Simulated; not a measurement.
# Levels of theory on YHg (CsCl-type start)

The compound was started in one structure type and brought to zero pressure at each level (plane-wave PAW code unnamed, Gaussian smearing of 0.05 eV, scalar-relativistic unless SOC, spin–orbit coupling, is named).

Whether the compound forms in this structure isn't claimed.

The cell at PBEsol (neighbours within 15 % of each site's shortest distance, so a longer bond may be listed from one end only): It takes space group Pm-3m (No. 221, cubic). The conventional cell has a = 3.667 Å, b = 3.667 Å, c = 3.667 Å, α = 90.00°, β = 90.00°, γ = 90.00°. Around Y (site symmetry m-3m) lie 8 Hg at 3.18 Å. Around Hg (site symmetry m-3m) lie 8 Y at 3.18 Å.

```csv
level,cutoff (eV),k-mesh,final group,a (Å),V (Å³/atom),gap (eV),B0 (GPa),E_f (eV/atom)
PBEsol,420,8×8×8,Pm-3m,3.667,24.66,metal,75,-0.61
PBE,420,10×10×10,Pm-3m,3.728,25.91,metal,64,-0.53
```

Volumes against PBE: PBEsol −4.8 %. PBEsol < PBE is the usual order of volumes: a stronger gradient correction lowers the energy of inhomogeneous, expanded densities and so lengthens the bonds (here 1.7 % in length from PBEsol to PBE, a third of the change in volume). Of these two, the larger cell is the softer: stretching the PBEsol crystal to the PBE volume along its own (Murnaghan) curve would take its modulus to B0 (V0/V)^B0′ = 75 × (24.66/25.91)^4.6 = 60 GPa, against 64 GPa found, so volume alone would soften it more than is found. The formation energy spans 0.08 eV/atom over the functionals (PBEsol lowest, PBE highest); the spread holds the functional's effect on the elements as well as on the compound.

The heavy elements are treated without spin–orbit coupling. All functionals run on datasets generated with PBE. E_f is the formation energy from the elements run alike, at 0 K, without zero-point energy; it is good to about 0.01 eV/atom as a calculation.

All runs used the PAW datasets of the set soft_2.

Wall-clock times with 2 atoms in the input, where recorded: PBEsol single point (5 runs), 1 to 4.3 s each on 4 threads (processor not recorded); PBE single point (8 runs), 1.5 to 10 s each on 2 threads of Arm Neoverse V1. Launch command of the longest: `dft run input.yaml --threads 2 --pin off --max-ram 2662MiB --backend cpu --events-out ev --progress --plain --runs-dir out`. Each time covers all that its run computed. Some hosts were shared with other jobs. The program was a development build.
